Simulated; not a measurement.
**TlI: modes and screening against the lattice constant**

The calculation used DFT PBEsol, scalar-relativistic, plane waves, PAW. Plane waves to 420 eV; Γ-centred k mesh 8×8×8; fixed occupations. No spin polarisation. Phonons by linear response, acoustic sum rule imposed.

The cell is fixed (symmetry leaves no force on the atoms) and stands under -0.3 GPa:
```
Tl I
1.0
     4.15290    0.00000    0.00000
     0.00000    4.15290    0.00000
     0.00000    0.00000    4.15290
Tl I
1 1
Direct
  0.00000 0.00000 0.00000
  0.50000 0.50000 0.50000
```

The cell is the ideal cubic caesium chloride prototype; whether it is the stable structure of this composition wasn't checked. Spin–orbit coupling is left out, which matters for heavy elements. The run warned that the force constants aren't converged on this k mesh, so the frequencies and all that is formed from them are rough.

Question: How do the optical zone-centre modes (counted from the lowest optical one, degenerate ones once; i marks imaginary ones; without the LO field) and the screening change over a = 4.089 and 4.153 Å?

Answer:
```
               a (Å)  4.089  4.153
      pressure (GPa)    0.9   -0.3
gap on the mesh (eV)   1.22   1.45
                  ε∞   8.02   7.58
                  ε0   38.4   61.0
       mode 1 (cm⁻¹)     40     29
```

Cost: 2 runs of about 4 core-minutes in all, on Arm Neoverse N1 (shared hosts).